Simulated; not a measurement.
This is a relaxation of cell and atoms with the program on a 10-atom cell of CaTi2PbO6 built on the cubic perovskite structure (relaxed group P4/mmm); the level of theory is PBEsol. It starts from the PBE minimum.

```yaml
crystal:
  lattice:
    - [3.922256894, 0.0, 0.0]
    - [0.0, 3.922256894, 0.0]
    - [0.0, 0.0, 7.8572780349]
  atoms:
    - { symbol: Pb, position: [0.0, 0.0, 0.0] }
    - { symbol: Ti, position: [0.5, 0.5, 0.2555771322] }
    - { symbol: O, position: [0.0, 0.5, 0.2615023547] }
    - { symbol: O, position: [0.5, 0.0, 0.2615023547] }
    - { symbol: O, position: [0.5, 0.5, 0.0] }
    - { symbol: Ca, position: [0.0, 0.0, 0.5] }
    - { symbol: Ti, position: [0.5, 0.5, 0.7444228678] }
    - { symbol: O, position: [0.0, 0.5, 0.7384976453] }
    - { symbol: O, position: [0.5, 0.0, 0.7384976453] }
    - { symbol: O, position: [0.5, 0.5, 0.5] }
kpoints:
  mp_grid: { grid: [6, 6, 4] }
hamiltonian:
  xc: pbesol
scf:
  occupations: { method: fermi_dirac, width: 0.02 }
relax:
  f_tol: 0.005
  cell: {}
```

The trajectory has 8 recorded frames, each with positions in Å and forces in eV/Å. The last, and any step after a large change of cell, is solved on a basis re-selected at its cell; pressure is positive in compression.

Step 1: energy 0.0 meV/atom from step 1, largest force component 0.028 eV/Å, pressure -6.00 GPa
```xyz
10
Lattice="3.9223 0.0000 0.0000 0.0000 3.9223 0.0000 0.0000 0.0000 7.8573" Properties=species:S:1:pos:R:3:forces:R:3 pbc="T T T"
Pb    0.0000    0.0000    0.0000    0.0000    0.0000    0.0000
Ti    1.9611    1.9611    2.0081    0.0000    0.0000    0.0211
O     0.0000    1.9611    2.0547    0.0000    0.0000   -0.0275
O     1.9611    0.0000    2.0547    0.0000    0.0000   -0.0275
O     1.9611    1.9611    0.0000    0.0000    0.0000    0.0000
Ca    0.0000    0.0000    3.9286    0.0000    0.0000    0.0000
Ti    1.9611    1.9611    5.8491    0.0000    0.0000   -0.0211
O     0.0000    1.9611    5.8026    0.0000    0.0000    0.0275
O     1.9611    0.0000    5.8026    0.0000    0.0000    0.0275
O     1.9611    1.9611    3.9286    0.0000    0.0000    0.0000
```

Step 2: energy -9.1 meV/atom from step 1, largest force component 0.023 eV/Å, pressure -0.21 GPa
```xyz
10
Lattice="3.8812 0.0000 0.0000 0.0000 3.8812 0.0000 0.0000 0.0000 7.7728" Properties=species:S:1:pos:R:3:forces:R:3 pbc="T T T"
Pb    0.0000    0.0000    0.0000    0.0000    0.0000    0.0000
Ti    1.9406    1.9406    1.9824    0.0000    0.0000   -0.0218
O     0.0000    1.9406    2.0265    0.0000    0.0000    0.0227
O     1.9406    0.0000    2.0265    0.0000    0.0000    0.0227
O     1.9406    1.9406    0.0000    0.0000    0.0000    0.0000
Ca    0.0000    0.0000    3.8864    0.0000    0.0000    0.0000
Ti    1.9406    1.9406    5.7904    0.0000    0.0000    0.0218
O     0.0000    1.9406    5.7464    0.0000    0.0000   -0.0227
O     1.9406    0.0000    5.7464    0.0000    0.0000   -0.0227
O     1.9406    1.9406    3.8864    0.0000    0.0000    0.0000
```

**Question.** Estimate where the relaxation ends.

**Answer.**
Step 3: energy -9.1 meV/atom from step 1, largest force component 0.008 eV/Å, pressure +0.01 GPa
```xyz
10
Lattice="3.8796 0.0000 0.0000 0.0000 3.8796 0.0000 0.0000 0.0000 7.7700" Properties=species:S:1:pos:R:3:forces:R:3 pbc="T T T"
Pb    0.0000    0.0000    0.0000    0.0000    0.0000    0.0000
Ti    1.9398    1.9398    1.9819    0.0000    0.0000    0.0084
O     0.0000    1.9398    2.0286    0.0000    0.0000    0.0007
O     1.9398    0.0000    2.0286    0.0000    0.0000    0.0007
O     1.9398    1.9398    0.0000    0.0000    0.0000    0.0000
Ca    0.0000    0.0000    3.8850    0.0000    0.0000    0.0000
Ti    1.9398    1.9398    5.7881    0.0000    0.0000   -0.0084
O     0.0000    1.9398    5.7414    0.0000    0.0000   -0.0007
O     1.9398    0.0000    5.7414    0.0000    0.0000   -0.0007
O     1.9398    1.9398    3.8850    0.0000    0.0000    0.0000
```

Step 4: energy -9.1 meV/atom from step 1, largest force component 0.005 eV/Å, pressure 0.00 GPa
```xyz
10
Lattice="3.8797 0.0000 0.0000 0.0000 3.8797 0.0000 0.0000 0.0000 7.7699" Properties=species:S:1:pos:R:3:forces:R:3 pbc="T T T"
Pb    0.0000    0.0000    0.0000    0.0000    0.0000    0.0000
Ti    1.9398    1.9398    1.9821    0.0000    0.0000    0.0051
O     0.0000    1.9398    2.0289    0.0000    0.0000   -0.0002
O     1.9398    0.0000    2.0289    0.0000    0.0000   -0.0002
O     1.9398    1.9398    0.0000    0.0000    0.0000    0.0000
Ca    0.0000    0.0000    3.8850    0.0000    0.0000    0.0000
Ti    1.9398    1.9398    5.7879    0.0000    0.0000   -0.0051
O     0.0000    1.9398    5.7411    0.0000    0.0000    0.0002
O     1.9398    0.0000    5.7411    0.0000    0.0000    0.0002
O     1.9398    1.9398    3.8850    0.0000    0.0000    0.0000
```

Step 5: energy -9.1 meV/atom from step 1, largest force component 0.000 eV/Å, pressure 0.00 GPa
```xyz
10
Lattice="3.8797 0.0000 0.0000 0.0000 3.8797 0.0000 0.0000 0.0000 7.7698" Properties=species:S:1:pos:R:3:forces:R:3 pbc="T T T"
Pb    0.0000    0.0000    0.0000    0.0000    0.0000    0.0000
Ti    1.9399    1.9399    1.9822    0.0000    0.0000    0.0002
O     0.0000    1.9399    2.0290    0.0000    0.0000   -0.0001
O     1.9399    0.0000    2.0290    0.0000    0.0000   -0.0001
O     1.9399    1.9399    0.0000    0.0000    0.0000    0.0000
Ca    0.0000    0.0000    3.8849    0.0000    0.0000    0.0000
Ti    1.9399    1.9399    5.7876    0.0000    0.0000   -0.0002
O     0.0000    1.9399    5.7408    0.0000    0.0000    0.0001
O     1.9399    0.0000    5.7408    0.0000    0.0000    0.0001
O     1.9399    1.9399    3.8849    0.0000    0.0000    0.0000
```

Step 6: energy -7.8 meV/atom from step 1, largest force component 0.000 eV/Å, pressure -0.20 GPa
```xyz
10
Lattice="3.8797 0.0000 0.0000 0.0000 3.8797 0.0000 0.0000 0.0000 7.7698" Properties=species:S:1:pos:R:3:forces:R:3 pbc="T T T"
Pb    0.0000    0.0000    0.0000    0.0000    0.0000    0.0000
Ti    1.9399    1.9399    1.9822    0.0000    0.0000    0.0002
O     0.0000    1.9399    2.0290    0.0000    0.0000   -0.0002
O     1.9399    0.0000    2.0290    0.0000    0.0000   -0.0002
O     1.9399    1.9399    0.0000    0.0000    0.0000    0.0000
Ca    0.0000    0.0000    3.8849    0.0000    0.0000    0.0000
Ti    1.9399    1.9399    5.7876    0.0000    0.0000   -0.0002
O     0.0000    1.9399    5.7408    0.0000    0.0000    0.0002
O     1.9399    0.0000    5.7408    0.0000    0.0000    0.0002
O     1.9399    1.9399    3.8849    0.0000    0.0000    0.0000
```

Step 7: energy -7.9 meV/atom from step 1, largest force component 0.000 eV/Å, pressure 0.00 GPa
```xyz
10
Lattice="3.8784 0.0000 0.0000 0.0000 3.8784 0.0000 0.0000 0.0000 7.7669" Properties=species:S:1:pos:R:3:forces:R:3 pbc="T T T"
Pb    0.0000    0.0000    0.0000    0.0000    0.0000    0.0000
Ti    1.9392    1.9392    1.9814    0.0000    0.0000    0.0002
O     0.0000    1.9392    2.0283    0.0000    0.0000   -0.0001
O     1.9392    0.0000    2.0283    0.0000    0.0000   -0.0001
O     1.9392    1.9392    0.0000    0.0000    0.0000    0.0000
Ca    0.0000    0.0000    3.8834    0.0000    0.0000    0.0000
Ti    1.9392    1.9392    5.7855    0.0000    0.0000   -0.0002
O     0.0000    1.9392    5.7386    0.0000    0.0000    0.0001
O     1.9392    0.0000    5.7386    0.0000    0.0000    0.0001
O     1.9392    1.9392    3.8834    0.0000    0.0000    0.0000
```

Step 8: energy -7.8 meV/atom from step 1, largest force component 0.000 eV/Å, pressure 0.00 GPa
```xyz
10
Lattice="3.8784 0.0000 0.0000 0.0000 3.8784 0.0000 0.0000 0.0000 7.7669" Properties=species:S:1:pos:R:3:forces:R:3 pbc="T T T"
Pb    0.0000    0.0000    0.0000    0.0000    0.0000    0.0000
Ti    1.9392    1.9392    1.9814    0.0000    0.0000    0.0002
O     0.0000    1.9392    2.0283    0.0000    0.0000   -0.0001
O     1.9392    0.0000    2.0283    0.0000    0.0000   -0.0001
O     1.9392    1.9392    0.0000    0.0000    0.0000    0.0000
Ca    0.0000    0.0000    3.8834    0.0000    0.0000    0.0000
Ti    1.9392    1.9392    5.7855    0.0000    0.0000   -0.0002
O     0.0000    1.9392    5.7386    0.0000    0.0000    0.0001
O     1.9392    0.0000    5.7386    0.0000    0.0000    0.0001
O     1.9392    1.9392    3.8834    0.0000    0.0000    0.0000
```

In 6 steps the volume changed by -3.3 %; between the first SCF and the last, each on a basis chosen for its cell, the energy fell by 7.8 meV an atom. At the end: the symmetry is P4/mmm (No. 123, tetragonal); conventional cell a = 3.878 Å, c = 7.767 Å, 11.68 Å³ an atom. Pb is surrounded by 12 O at 2.74–2.81 Å; Ti is surrounded by 6 O at 1.90–1.98 Å; O is surrounded by 2 Ti at 1.94 Å and 2 Ca at 2.68 Å and 2 Pb at 2.81 Å; O is surrounded by 2 Ti at 1.98 Å and 4 Pb at 2.74 Å; Ca is surrounded by 12 O at 2.68–2.74 Å; O is surrounded by 2 Ti at 1.90 Å and 4 Ca at 2.74 Å.

Command: `dft run input.yaml --threads 4 --pin off --max-ram 6451MiB --backend cpu --events-out ev --progress --plain --runs-dir out`. Wall time 28 s on 4 threads of Arm Neoverse V1, with other jobs on the host, load about 0.8 per core; peak host memory 0.58 GiB.

No spin polarisation and no zero-point or thermal motion; the cell was built from a prototype and may be hypothetical.
